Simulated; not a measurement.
The elements of this relaxed trial crystal are hidden behind letters.

```
lattice vectors (Å)
   3.6677    0.0000    0.0000
  -1.8339    3.1763    0.0000
   0.0000    0.0000    5.1485
fractional positions
X 0.0000 0.0000 0.5000
Z 0.0000 0.0000 0.0000
```

Level of theory: DFT PBE, scalar-relativistic, plane waves, PAW, and for the lanthanide a 4f-in-core norm-conserving potential. Cutoff 690 eV, Γ-centred 18×18×12 mesh (2-atom cell), Gaussian smearing of 0.10 eV, no spin polarisation.

* Space group: P6/mmm (No. 191)
* Conventional cell: a = 3.668 Å, c = 5.148 Å
* Volume per atom: 29.99 Å³
* Density: 5.66 g/cm³
* Formation energy: −1.15 eV/atom
* Gap on the 18×18×12 mesh of the 2-atom cell: 0 eV (a metal)

Energies are uncorrected and count from the elements' standard states at the same level.

**Question.** X is a lanthanide and Z is a p-block element of period 3. Which elements are they?

**Answer.** X = Tm, Z = Cl, so the formula is TmCl. Density times volume gives a mean mass of 5.66 × 29.99/1.6605 = 102.2 u per atom, and this set has 102.2 u. Around Tm lie 2 Cl at 2.57 Å; around Cl lie 2 Tm at 2.57 Å. Other sets within the hints have nearly the same mass, so mass alone doesn't settle it; this one was computed.

A structure relaxed within its symmetry needn't be a true minimum. Another cell of TmCl relaxed alike, in P6_3/mmc, lies 74 meV/atom lower, so this cell isn't the stable form at this level.

The lanthanide is trivalent by construction, without f bands, f moments or other valences. The reference runs of the other elements, and any phases without the lanthanide, used 420 eV, which shifts energies against them by under 10 meV/atom. The lanthanide's reference is the lowest of its hcp, dhcp and fcc cells.

Wall times, where recorded: PBE single point (2 atoms), 5.2 s; PBE cell relaxation (3 runs, 2 to 4 atoms), 19 s to 3.5 min each. They ran on one thread of Intel Xeon at 2.5 GHz (Skylake/Cascade Lake). Launch command: `dft run input.yaml --threads 1 --pin off --max-ram 2560MiB --backend cpu --events-out ev --progress --plain --runs-dir out`. The times give a sense of scale, and aren't a controlled comparison. The hosts were shared with other jobs. The program was a development build.
